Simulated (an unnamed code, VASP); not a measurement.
# AlN: VASP beside the unnamed code

```
Al N
1.0
     1.88913   -1.88913    0.00000
     1.88913    1.88913    0.00000
     0.00000    0.00000    4.91175
Al N
2 2
Cartesian
  0.0000 -0.0126 0.1536
  1.8891 -0.0126 2.6095
  0.0000 -0.0126 2.1549
  1.8891 -0.0126 4.6108
```

Alike in both runs: functional PBEsol; k mesh 9 × 9 × 7; no spin polarisation.

The unnamed code relaxed the structure, and its values are those at the end. VASP's run is a single point on that final structure, the one shown.

```csv
,VASP,unnamed code
version,VASP 6.6.1,unnamed code
potentials or method,"VASP PAW PBE potentials, release 64 (Al, N)","scalar-relativistic, plane waves, PAW"
plane-wave cutoff (eV),520,520
occupations,"gaussian, width 0.01 eV",fixed
valence electrons in the cell,16,16
```

```csv
,VASP,unnamed code,unnamed code less VASP
gap on the k mesh at the Fermi level (eV),4.18,4.19,+0.007
least direct gap on the mesh (eV),4.62,4.61,-0.015
pressure (GPa),10.0,10.0,+0.03
```

Caveats: the PAW data sets were made with another functional, which shifts forces and pressure a little (VASP); an odd mesh through Γ misses points on the zone boundary, where band edges often lie. PBEsol gaps usually lie below the measured ones, often by a third to a half.

How long it took:

- unnamed code: 17 s of wall time on 2 threads of an Arm Neoverse V2, started by `dft run input.yaml --threads 2 --pin off --max-ram 6144MiB --backend cpu --events-out ev --progress --plain --runs-dir out`.

Each time is that of a single run on a shared host, so it is rough. The unnamed code's time covers its whole relaxation, of 7 steps. The unnamed code was a development build. These times show the scale of the cost.
